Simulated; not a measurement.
F started on an O site in cubic perovskite SrZrO3, 40 atoms, charge −1

All numbers below come from an electronic-structure code, DFT, PBEsol, PAW, plane waves.

The input as it was run:

```yaml
crystal:
  lattice:
    - [8.260000, 0.000000, 0.000000]
    - [0.000000, 8.260000, 0.000000]
    - [0.000000, 0.000000, 8.260000]
  atoms:
    - { symbol: Sr, position: [0.996585, 0.995872, 0.999287] }
    - { symbol: Sr, position: [0.999308, 0.997889, 0.499725] }
    - { symbol: Sr, position: [0.000446, 0.499879, 0.998919] }
    - { symbol: Sr, position: [0.001637, 0.501487, 0.500688] }
    - { symbol: Sr, position: [0.499477, 0.998961, 0.999357] }
    - { symbol: Sr, position: [0.495018, 0.001008, 0.495772] }
    - { symbol: Sr, position: [0.501262, 0.500238, 0.000665] }
    - { symbol: Sr, position: [0.499659, 0.500282, 0.495926] }
    - { symbol: Zr, position: [0.250274, 0.249099, 0.247135] }
    - { symbol: Zr, position: [0.252624, 0.255856, 0.747021] }
    - { symbol: Zr, position: [0.248792, 0.743948, 0.251547] }
    - { symbol: Zr, position: [0.253549, 0.750877, 0.748363] }
    - { symbol: Zr, position: [0.747244, 0.249800, 0.254433] }
    - { symbol: Zr, position: [0.749377, 0.247157, 0.750627] }
    - { symbol: Zr, position: [0.750617, 0.748051, 0.247045] }
    - { symbol: Zr, position: [0.748311, 0.753357, 0.748898] }
    - { symbol: O, position: [0.251139, 0.250090, 0.997246] }
    - { symbol: O, position: [0.246766, 0.750724, 0.997904] }
    - { symbol: O, position: [0.248798, 0.749590, 0.497700] }
    - { symbol: O, position: [0.750674, 0.250037, 0.998048] }
    - { symbol: O, position: [0.745972, 0.245981, 0.500446] }
    - { symbol: O, position: [0.748375, 0.750311, 0.001250] }
    - { symbol: O, position: [0.751196, 0.751407, 0.500600] }
    - { symbol: O, position: [0.997888, 0.252540, 0.248807] }
    - { symbol: O, position: [0.005058, 0.251779, 0.747529] }
    - { symbol: O, position: [0.996921, 0.749829, 0.251975] }
    - { symbol: O, position: [0.000851, 0.747344, 0.751548] }
    - { symbol: O, position: [0.497791, 0.252256, 0.248070] }
    - { symbol: O, position: [0.504775, 0.251551, 0.750415] }
    - { symbol: O, position: [0.497949, 0.748889, 0.245078] }
    - { symbol: O, position: [0.503040, 0.756040, 0.752233] }
    - { symbol: O, position: [0.250663, 0.001050, 0.246754] }
    - { symbol: O, position: [0.249069, 0.000809, 0.751074] }
    - { symbol: O, position: [0.248912, 0.497139, 0.249033] }
    - { symbol: O, position: [0.248326, 0.499911, 0.751678] }
    - { symbol: O, position: [0.751420, 0.001712, 0.248586] }
    - { symbol: O, position: [0.749893, 0.000534, 0.746537] }
    - { symbol: O, position: [0.752956, 0.496917, 0.250641] }
    - { symbol: O, position: [0.748056, 0.497450, 0.749762] }
    - { symbol: F, position: [0.250700, 0.253502, 0.498396] }
  symmetry: { detect: false }
kpoints:
  mp_grid: { grid: [1, 1, 1], shift: [0.25, 0.25, 0.25] }
hamiltonian:
  xc: pbesol
total_charge: -1
scf:
  occupations: { method: fermi_dirac, width: 0.01 }
relax:
  f_tol: 0.03
  max_steps: 80
  escape_saddle: false
  adjacent_minimum: "off"
output:
  forces: true
  eigenvalues: true
  populations: true
  charged_corrections: { epsilon: 30 }
```

Command:

```sh
dft run in.yaml --threads 8 --pin off --max-ram 17100MiB --runs-dir r --events-out ev --progress --plain
```

The program printed, less machine lines and repeats, with […] for rows cut from tables:

```
Pseudopotentials: kind: paw
Functional definition: PBEsol
  exchange = pbesol_x
  correlation = pbesol_c
Crystal: 40 atoms, lattice volume = 563.560 Å³
Basis set: ecut = 420 eV, 11067 PW (Γ), exchange–correlation on 120×120×120 points (8 copies of the dense FFT grid, shifted against one another)
Bands: 201, of which v1, the nominal top of the filled ones, is band 161 counted from 1 (160 counted from 0)
Symmetry: 1 space group operations
k-points: 1
Non-local potential: Sr, projectors of the file, l = 0: 3, l = 1: 2, l = 2: 2
Non-local potential: Zr, projectors of the file, l = 0: 3, l = 1: 2, l = 2: 2, l = 3: 2
Non-local potential: O, projectors of the file, l = 0: 2, l = 1: 2, l = 2: 1
Non-local potential: F, projectors of the file, l = 0: 2, l = 1: 2, l = 2: 1
PAW form: soft (Blöchl's): semilocal exchange-correlation on the pseudo side does not see the compensation charge
PAW frozen core: Sr, regenerated for the run's functional, and the local potential with it (the file was generated under x = pbe(κ = 0.804, μ = 0.2195149727645171), c = pbe(β = 0.06672455060314922))
PAW frozen core: Zr, regenerated for the run's functional, and the local potential with it (the file was generated under x = pbe(κ = 0.804, μ = 0.2195149727645171), c = pbe(β = 0.06672455060314922))
PAW frozen core: O, regenerated for the run's functional, and the local potential with it (the file was generated under x = pbe(κ = 0.804, μ = 0.2195149727645171), c = pbe(β = 0.06672455060314922))
PAW frozen core: F, regenerated for the run's functional, and the local potential with it (the file was generated under x = pbe(κ = 0.804, μ = 0.2195149727645171), c = pbe(β = 0.06672455060314922))
PAW one-centre angular grid: Sr, 110 points (default); XC on 64 Gauss nodes
PAW one-centre angular grid: Zr, 590 points (default); XC on 64 Gauss nodes
PAW one-centre angular grid: O, 110 points (default); XC on 64 Gauss nodes
PAW one-centre angular grid: F, 110 points (default); XC on 64 Gauss nodes
Initial density: superposition of atomic densities (neutral atoms scaled as one to the charged cell's electrons: chi_scale 0, normalization atom), corrected by the library's trained network
Initial wavefunctions: pseudopotential atomic-orbital guess
Functional: x = pbesol(κ = 0.804, μ = 0.12345679012345678), c = pbesol(β = 0.046)
SCF iter   1: F=—  HF=-74723.802276 eV  |F-HF|=—  |Δ(HF+E_count)|=         —  Δρ=2.83e-2  dr2=5.63e0  ethr=1.77e-3  ⟨swp⟩=9.0  Hψ=1001  notcnv=0  defer=14
preconditioner: auto → Resta (q_TF=auto, 2.485 Å⁻¹)  ε∞=4.5  [insulator: Δε(μ)=0.066 eV  Ē_g=13.017 eV  σ=0.010 eV  W_gap=0.93  n_scr=146 (ndim 8)  ℏωp=24.2 eV  f_vac=0.001  D(μ)=13.66/eV (n_scr^D=80)  ε∞_Penn≈4.5]
SCF iter   2: F=—  HF=-74722.801122 eV  |F-HF|=—  |Δ(HF+E_count)|=    1.00e0  Δρ=9.36e-3  dr2=8.49e-1  ethr=1.75e-3  ⟨swp⟩=2.0  Hψ=311  notcnv=0  defer=34
SCF iter   3: F=—  HF=-74722.729057 eV  |F-HF|=—  |Δ(HF+E_count)|=   7.21e-2  Δρ=4.77e-3  dr2=1.87e-1  ethr=2.64e-4  ⟨swp⟩=2.0  Hψ=174  notcnv=0  defer=34
SCF iter   4: F=—  HF=-74722.711776 eV  |F-HF|=—  |Δ(HF+E_count)|=   1.73e-2  Δρ=1.72e-3  dr2=1.28e-2  ethr=5.82e-5  ⟨swp⟩=3.0  Hψ=175  notcnv=0  defer=34
SCF iter   5: F=—  HF=-74722.709328 eV  |F-HF|=—  |Δ(HF+E_count)|=   2.45e-3  Δρ=6.36e-4  dr2=1.99e-3  ethr=3.97e-6  ⟨swp⟩=2.0  Hψ=274  notcnv=0  defer=34
SCF iter   6: F=—  HF=-74722.709263 eV  |F-HF|=—  |Δ(HF+E_count)|=   6.52e-5  Δρ=2.43e-4  dr2=3.78e-4  ethr=6.17e-7  ⟨swp⟩=2.0  Hψ=232  notcnv=0  defer=34
SCF iter   7: F=—  HF=-74722.709248 eV  |F-HF|=—  |Δ(HF+E_count)|=   1.53e-5  Δρ=8.11e-5  dr2=6.16e-5  ethr=1.17e-7  ⟨swp⟩=2.0  Hψ=329  notcnv=0  defer=34
SCF iter   8: F=-74722.709245 eV  HF=-74722.709247 eV  |F-HF|=1.99e-6  |Δ(HF+E_count)|=   5.50e-7  Δρ=2.31e-5  dr2=4.24e-6  ethr=6.99e-9  ⟨swp⟩=17.0  Hψ=1341  notcnv=0
SCF 1 converged in 8 iterations: F = -74722.709245 eV  dr2 = 4.24e-6
  greatest PAW one-centre occupation: 0.996 electrons in one spin orbital (limit 2), on the Zr atom at site 8 (counted from 0), in its partial waves of l = 0
relax step   1: F+E_penalty+E_count = -74722.70924516 eV  Δ(F+E_penalty+E_count) = +0.000e0 eV  max|allowed force component| = 3.602e0 eV/Å  Δτ_max = 0.0000 Å  (8 SCF iters, dr2 threshold 2.25e-5 eV, accepted)
Initial density: handed on by an earlier stage of this run
Initial wavefunctions: those handed on with the density
[…]
preconditioner: auto → Resta (q_TF=auto, 2.485 Å⁻¹)  ε∞=4.3  [insulator: Δε(μ)=0.053 eV  Ē_g=13.243 eV  σ=0.010 eV  W_gap=0.87  n_scr=146 (ndim 8)  ℏωp=24.2 eV  f_vac=0.003  D(μ)=24.36/eV (n_scr^D=202)  ε∞_Penn≈4.3]
[…]
preconditioner: auto → Kerker (q_TF=auto, 2.485 Å⁻¹)  [metal: Δε(μ)=0.013 eV  Ē_g=13.244 eV  σ=0.010 eV  W_gap=0.32  n_scr=146 (ndim 8)  ℏωp=24.2 eV  f_vac=0.002  D(μ)=91.97/eV (n_scr^D=1550)]
[…]
SCF 2 converged in 8 iterations: F = -74723.299061 eV  dr2 = 5.33e-5
relax step   2: F+E_penalty+E_count = -74723.29906078 eV  Δ(F+E_penalty+E_count) = -5.898e-1 eV  max|allowed force component| = 1.456e0 eV/Å  Δτ_max = 0.1957 Å  (8 SCF iters, dr2 threshold 1.00e-4 eV, accepted)
preconditioner: auto → Resta (q_TF=auto, 2.485 Å⁻¹)  ε∞=4.3  [insulator: Δε(μ)=0.033 eV  Ē_g=13.254 eV  σ=0.010 eV  W_gap=0.68  n_scr=146 (ndim 8)  ℏωp=24.2 eV  f_vac=0.001  D(μ)=56.39/eV (n_scr^D=738)  ε∞_Penn≈4.3]
relax step   3: F+E_penalty+E_count = -74723.53869190 eV  Δ(F+E_penalty+E_count) = -2.396e-1 eV  max|allowed force component| = 3.723e-1 eV/Å  Δτ_max = 0.0844 Å  (6 SCF iters, dr2 threshold 1.00e-4 eV, accepted)
preconditioner: auto → Resta (q_TF=auto, 2.485 Å⁻¹)  ε∞=4.4  [insulator: Δε(μ)=0.127 eV  Ē_g=13.215 eV  σ=0.010 eV  W_gap=1.00  n_scr=146 (ndim 8)  ℏωp=24.2 eV  f_vac=0.001  D(μ)=0.68/eV (n_scr^D=0)  ε∞_Penn≈4.4]
relax step   4: F+E_penalty+E_count = -74723.99859811 eV  Δ(F+E_penalty+E_count) = -4.599e-1 eV  max|allowed force component| = 1.238e0 eV/Å  Δτ_max = 0.1968 Å  (6 SCF iters, dr2 threshold 9.07e-6 eV, accepted)
preconditioner: auto → Resta (q_TF=auto, 2.485 Å⁻¹)  ε∞=4.4  [insulator: Δε(μ)=0.205 eV  Ē_g=13.169 eV  σ=0.010 eV  W_gap=1.00  n_scr=146 (ndim 8)  ℏωp=24.2 eV  f_vac=0.002  D(μ)=0.01/eV (n_scr^D=0)  ε∞_Penn≈4.4]
relax step   5: F+E_penalty+E_count = -74724.46117195 eV  Δ(F+E_penalty+E_count) = -4.626e-1 eV  max|allowed force component| = 1.815e0 eV/Å  Δτ_max = 0.1943 Å  (6 SCF iters, dr2 threshold 1.00e-4 eV, accepted)
preconditioner: auto → Resta (q_TF=auto, 2.485 Å⁻¹)  ε∞=4.4  [insulator: Δε(μ)=0.167 eV  Ē_g=13.102 eV  σ=0.010 eV  W_gap=1.00  n_scr=146 (ndim 8)  ℏωp=24.2 eV  f_vac=0.000  D(μ)=0.09/eV (n_scr^D=0)  ε∞_Penn≈4.4]
relax step   6: F+E_penalty+E_count = -74725.28604718 eV  Δ(F+E_penalty+E_count) = -8.249e-1 eV  max|allowed force component| = 9.305e-1 eV/Å  Δτ_max = 0.2000 Å  (6 SCF iters, dr2 threshold 1.00e-4 eV, accepted)
preconditioner: auto → Resta (q_TF=auto, 2.485 Å⁻¹)  ε∞=4.4  [insulator: Δε(μ)=0.162 eV  Ē_g=13.054 eV  σ=0.010 eV  W_gap=1.00  n_scr=146 (ndim 8)  ℏωp=24.2 eV  f_vac=0.000  D(μ)=0.12/eV (n_scr^D=0)  ε∞_Penn≈4.4]
relax step   7: F+E_penalty+E_count = -74725.78427768 eV  Δ(F+E_penalty+E_count) = -4.982e-1 eV  max|allowed force component| = 3.126e-1 eV/Å  Δτ_max = 0.2000 Å  (6 SCF iters, dr2 threshold 1.00e-4 eV, accepted)
preconditioner: auto → Resta (q_TF=auto, 2.485 Å⁻¹)  ε∞=4.5  [insulator: Δε(μ)=0.211 eV  Ē_g=13.030 eV  σ=0.010 eV  W_gap=1.00  n_scr=146 (ndim 8)  ℏωp=24.2 eV  f_vac=0.000  D(μ)=0.01/eV (n_scr^D=0)  ε∞_Penn≈4.5]
relax step   8: F+E_penalty+E_count = -74725.92419093 eV  Δ(F+E_penalty+E_count) = -1.399e-1 eV  max|allowed force component| = 3.139e-1 eV/Å  Δτ_max = 0.2000 Å  (6 SCF iters, dr2 threshold 1.10e-5 eV, accepted)
preconditioner: auto → Resta (q_TF=auto, 2.485 Å⁻¹)  ε∞=4.5  [insulator: Δε(μ)=0.184 eV  Ē_g=13.025 eV  σ=0.010 eV  W_gap=1.00  n_scr=146 (ndim 8)  ℏωp=24.2 eV  f_vac=0.000  D(μ)=0.04/eV (n_scr^D=0)  ε∞_Penn≈4.5]
relax step   9: F+E_penalty+E_count = -74725.94500051 eV  Δ(F+E_penalty+E_count) = -2.081e-2 eV  max|allowed force component| = 1.681e-1 eV/Å  Δτ_max = 0.1432 Å  (6 SCF iters, dr2 threshold 1.11e-5 eV, accepted)
preconditioner: auto → Resta (q_TF=auto, 2.485 Å⁻¹)  ε∞=4.5  [insulator: Δε(μ)=0.175 eV  Ē_g=13.029 eV  σ=0.010 eV  W_gap=1.00  n_scr=146 (ndim 8)  ℏωp=24.2 eV  f_vac=0.000  D(μ)=0.06/eV (n_scr^D=0)  ε∞_Penn≈4.5]
relax step  10: F+E_penalty+E_count = -74725.95368916 eV  Δ(F+E_penalty+E_count) = -8.689e-3 eV  max|allowed force component| = 8.620e-2 eV/Å  Δτ_max = 0.0480 Å  (6 SCF iters, dr2 threshold 8.10e-6 eV, accepted)
preconditioner: auto → Resta (q_TF=auto, 2.485 Å⁻¹)  ε∞=4.5  [insulator: Δε(μ)=0.183 eV  Ē_g=13.025 eV  σ=0.010 eV  W_gap=1.00  n_scr=146 (ndim 8)  ℏωp=24.2 eV  f_vac=0.000  D(μ)=0.04/eV (n_scr^D=0)  ε∞_Penn≈4.5]
[…]
SCF 11 converged in 6 iterations: F = -74725.956336 eV  dr2 = 8.03e-8
relax step  11: F+E_penalty+E_count = -74725.95633607 eV  Δ(F+E_penalty+E_count) = -2.647e-3 eV  max|allowed force component| = 2.048e-2 eV/Å  Δτ_max = 0.0179 Å  (6 SCF iters, dr2 threshold 1.95e-6 eV, accepted)
[…]
preconditioner: auto → Resta (q_TF=auto, 2.485 Å⁻¹)  ε∞=4.5  [insulator: Δε(μ)=0.182 eV  Ē_g=13.023 eV  σ=0.010 eV  W_gap=1.00  n_scr=146 (ndim 8)  ℏωp=24.2 eV  f_vac=0.000  D(μ)=0.04/eV (n_scr^D=0)  ε∞_Penn≈4.5]
[…]
iter 4 did not close the SCF: its close was put off for the readings that it lacked (scf_convergence_deferred on its scf_iter line)
SCF iter   4: F=-74725.956336 eV  HF=-74725.956336 eV  |F-HF|=7.28e-11  |Δ(HF+E_count)|=   2.88e-9  Δρ=2.41e-7  dr2=3.48e-10  ethr=1.45e-12  ⟨swp⟩=2.0  Hψ=270  notcnv=0
iter 5 did not close the SCF: its close was put off for the readings that it lacked (scf_convergence_deferred on its scf_iter line)
SCF iter   5: F=-74725.956336 eV  HF=-74725.956336 eV  |F-HF|=0.00e0  |Δ(HF+E_count)|=  4.37e-11  Δρ=7.70e-8  dr2=1.88e-11  ethr=1.00e-12  ⟨swp⟩=1.0  Hψ=173  notcnv=0
iter 6 did not close the SCF: its close was put off for the readings that it lacked (scf_convergence_deferred on its scf_iter line)
SCF iter   6: F=-74725.956336 eV  HF=-74725.956336 eV  |F-HF|=1.46e-11  |Δ(HF+E_count)|=    0.00e0  Δρ=2.23e-8  dr2=1.16e-12  ethr=1.00e-12  ⟨swp⟩=1.0  Hψ=173  notcnv=0
SCF iter   7: F=-74725.956336 eV  HF=-74725.956336 eV  |F-HF|=0.00e0  |Δ(HF+E_count)|=  4.37e-11  Δρ=6.15e-9  dr2=1.75e-13  ethr=1.00e-12  ⟨swp⟩=1.0  Hψ=378  notcnv=0
SCF 12 converged in 7 iterations: F = -74725.956336 eV  dr2 = 1.75e-13
relax step  12: F+E_penalty+E_count = -74725.95633610 eV  Δ(F+E_penalty+E_count) = -3.632e-8 eV  max|allowed force component| = 2.049e-2 eV/Å  Δτ_max = 0.0000 Å  (7 SCF iters, accepted)
SCF converged after 7 iterations
Free energy (F): -74725.956336 eV
Harris-Foulkes:  -74725.956336 eV  (|F-HF|=0.00e0)
Internal energy: -74725.956291 eV  (E = F + TS)
E sigma→0 (E₀):  -74725.956314 eV
Entropy (-TS):   -0.000045 eV (-0.001 meV/atom)
Fermi energy:    12.836695 eV
--- Per-component energies (eV) ---
  E_band       = -1370.238763
  E_kinetic    = 8896.444482
  E_local      = -18060.679311  (includes V_loc(G=0)·N_el)
  E_nonlocal   = 3433.604267
  E_hartree    = 5665.448050
  E_xc         = -4446.602017
  E_vxc        = -5113.057847  (∫ρ·V_xc dr)
  E_paw        = -48043.233269  (= ΣΔE_a)
  E_vpaw       = -1857.504928  (= ΣTr[D̂ρ^β])
  E_aug_tail   = 0.058483  (compensation charges beyond the density's cutoff)
  E_ewald      = -22174.251584
  E_core_change = 3.254607  (= ΣΔE_core)
  E_smearing   = -0.000045  (= −TS)
  E_closure    = -0.000000  (closes the sum)
  E_deformation_potential = -19.166973  (in the stress; not in F)
  Σ components = -74725.956336   (vs F -74725.956336, Δ=0.00e0)
--- Forces (eV/Å), atoms counted from 1 ---
  atom   1  Sr    -0.00025852     0.00474199     0.00092351
  atom   2  Sr    -0.00068698     0.00207229    -0.00287591
  atom   3  Sr    -0.00374921     0.00926026     0.00196961
  atom   4  Sr     0.00301419    -0.00261168    -0.00051228
  atom   5  Sr     0.00284012    -0.00076072    -0.00550143
  atom   6  Sr     0.00647804    -0.00030294    -0.00119890
  atom   7  Sr    -0.00350082    -0.00242372    -0.00001567
  atom   8  Sr     0.00143128    -0.00363779    -0.00101439
  atom   9  Zr    -0.00050168     0.00003300     0.00409737
  atom  10  Zr     0.01192427    -0.00004058     0.00448091
  atom  11  Zr     0.00624429     0.00338954     0.00354130
  atom  12  Zr     0.00092318    -0.00015624    -0.00024781
  atom  13  Zr     0.00962910     0.00025324     0.00678459
  atom  14  Zr    -0.00170555    -0.00152770    -0.00934315
  atom  15  Zr    -0.00100774     0.00868600    -0.00097038
  atom  16  Zr     0.00315260    -0.00242302    -0.00450637
  atom  17  O     -0.00348630    -0.00026128    -0.01837745
  atom  18  O      0.00224286     0.00021220     0.00257394
  atom  19  O      0.00108693     0.00117087    -0.00070298
  atom  20  O     -0.00363808     0.00858202     0.00224007
  atom  21  O     -0.00080017     0.00688779     0.02049115
  atom  22  O      0.00052501     0.00520940    -0.00274821
  atom  23  O      0.00254126     0.00057852     0.00112950
  atom  24  O      0.00176960    -0.00176030    -0.00190211
  atom  25  O      0.00951670    -0.00204720    -0.00486698
  atom  26  O      0.00132525    -0.00423591    -0.00480332
  atom  27  O     -0.00077412    -0.00099824     0.00243679
  atom  28  O      0.00487402    -0.00413826    -0.00356596
  atom  29  O     -0.00052449    -0.00208844    -0.00274644
  atom  30  O     -0.00693652    -0.00921514     0.00448476
  atom  31  O     -0.00754259    -0.00561889     0.00122719
  atom  32  O     -0.00257826     0.00127880     0.00354026
  atom  33  O      0.00164402    -0.00487188     0.00026885
  atom  34  O     -0.00390576    -0.00013934     0.00659216
  atom  35  O     -0.00115207     0.00190915    -0.00496919
  atom  36  O     -0.00710178     0.00090560    -0.00208736
  atom  37  O      0.00119515    -0.00456299    -0.00108676
  atom  38  O     -0.01226597    -0.00092788     0.00078984
  atom  39  O     -0.00201217     0.00127687    -0.00271216
  atom  40  F     -0.00822978    -0.00169810     0.00918372
  max |Σ_I F_I| component: 6.88e-7 eV/Å
--- Charged-cell corrections in eV (Makov–Payne, q = -1.000 e, ε = 30.000) ---
  F (periodic)     = -74725.956336  (uncorrected; the corrections below are reported, never added to it)
  E_corr1          = +0.082438  (monopole, q²α_M/2εL)
  F Makov-Payne    = -74725.873898  (F + E_corr1; no measured alignment; for a localised charge, not one spread in a band: unchecked)
--- Band table (eV) ---
  k-point 0: bands = ["-38.0995", "-37.9779", "-37.9266", "-37.9006", "-37.8538", "-37.8443", "-37.8034", "-37.7988", "-23.6678", "-23.6268", "-23.6193", "-23.6032", "-23.6004", "-23.5914", "-23.5814", "-23.4942", "-16.8174", "-16.4465", "-16.4156", "-16.3895", "-16.3455", "-16.3205", "-16.3051", "-16.2869", "-16.2842", "-16.2792", "-16.2544", "-16.2370", "-16.2074", "-16.1914", "-16.1378", "-16.1 …
--- Relaxed structure (12 steps of the walk, 12 accepted, 0 SCFs on fresh bases) ---
  F+E_penalty+E_count = -74725.95633610 eV   max|allowed force component| = 2.049e-2 eV/Å
  atoms:
    - { symbol: Sr, position: [0.9740256710777044, 0.9919916989407788, 1.0174976055188276] }
    - { symbol: Sr, position: [0.9776571824421235, 0.9995217170067748, 0.5179839470960867] }
    - { symbol: Sr, position: [0.017868593530141186, 0.5059758822251487, 0.9825738781460025] }
    - { symbol: Sr, position: [0.014337669562963118, 0.5061468154029616, 0.4784423197867799] }
    - { symbol: Sr, position: [0.4832531577707139, 0.9950320144389102, 1.020509201788168] }
    - { symbol: Sr, position: [0.4856060518230674, -0.00759840142091113, 0.5212930199322617] }
    - { symbol: Sr, position: [0.5221442202075232, 0.5025392431993444, -0.01971902764296596] }
    - { symbol: Sr, position: [0.5271367782687155, 0.508821150323462, 0.4765154132184844] }
    - { symbol: Zr, position: [0.24741262089891777, 0.24798450930437238, 0.2376491208609053] }
    - { symbol: Zr, position: [0.24497763659799712, 0.24667552415840582, 0.7631006348764151] }
    - { symbol: Zr, position: [0.2499539446729023, 0.7508179198827606, 0.25091915564924455] }
    - { symbol: Zr, position: [0.24998063544377444, 0.7494972965780436, 0.7493066025691407] }
    - { symbol: Zr, position: [0.7502891210512707, 0.2500942466967703, 0.24926725062848848] }
    - { symbol: Zr, position: [0.7494120377997808, 0.2503500232906499, 0.7477052541327993] }
    - { symbol: Zr, position: [0.7509685456118036, 0.7504255932765911, 0.24826945601163597] }
    - { symbol: Zr, position: [0.7500471889190938, 0.7498379274318955, 0.7491760773009609] }
    - { symbol: O, position: [0.1975635395809917, 0.21055393574967232, 0.9984913994007301] }
    - { symbol: O, position: [0.20673725888186947, 0.7868031710768694, 0.9990953844636785] }
    - { symbol: O, position: [0.29575062267471847, 0.7107898970977797, 0.5013391708483581] }
    - { symbol: O, position: [0.7954119582085774, 0.2843660540489815, 0.9990045302002851] }
    - { symbol: O, position: [0.7022908079116278, 0.21424731491694932, 0.49703485893027455] }
    - { symbol: O, position: [0.7950471247294448, 0.7160957200697795, -0.00034454939496874747] }
    - { symbol: O, position: [0.7060094814933965, 0.7821661564567689, 0.49852267020561875] }
    - { symbol: O, position: [1.002284094606698, 0.2174808299756977, 0.29914743717000136] }
    - { symbol: O, position: [0.0010411028653088785, 0.2817906720050314, 0.6949180412853034] }
    - { symbol: O, position: [1.001349315304558, 0.7853583823015201, 0.29365882790431797] }
    - { symbol: O, position: [-0.0014420078742935383, 0.7166481264100759, 0.7057413542919937] }
    - { symbol: O, position: [0.4966807159259279, 0.28671153407682465, 0.2047431364565192] }
    - { symbol: O, position: [0.49673365455353424, 0.21637949631212613, 0.7918612550333828] }
    - { symbol: O, position: [0.4995239882603486, 0.7165828895677685, 0.20533554852739325] }
    - { symbol: O, position: [0.5009242540772061, 0.7849032883539854, 0.7931024342106441] }
    - { symbol: O, position: [0.2968137321874744, 0.0023884970559955353, 0.2790396016966281] }
    - { symbol: O, position: [0.2255191745908131, 0.001245899231227899, 0.69757142605185] }
    - { symbol: O, position: [0.20508601134256105, 0.49906934289578037, 0.2262882976776511] }
    - { symbol: O, position: [0.2711974719357261, 0.49764204414796176, 0.7964544841750997] }
    - { symbol: O, position: [0.7255766707960905, -0.00023589076283348282, 0.20429208479774558] }
    - { symbol: O, position: [0.7918772509889896, 0.0007611688188042377, 0.7728604949379398] }
    - { symbol: O, position: [0.7745716896230832, 0.5005376915392495, 0.29312952249100716] }
    - { symbol: O, position: [0.705109972694873, 0.49992388547280936, 0.7237348717323312] }
    - { symbol: F, position: [0.3046390589619827, 0.2908297324452173, 0.5012058070329821] }
--- Löwdin populations: 40 sites ---
  site symbol       q [e]
     0     Sr      8.2632
     1     Sr      8.2674
[…]
    38      O      6.8808
    39      F      7.5525
  spilling = 0.009367 (of n_electrons = 322.000000)
```

Total energies depend on the potentials used, so only differences within one code and one set of settings carry meaning.

One k point and one spin start were run, so the state needn't be the lowest, and an added charge can sit in a band of the host.

Time: 38 s of wall time on 8 threads of a Platinum 8375C processor, on a host shared with other runs; peak host memory 1.1 GiB.
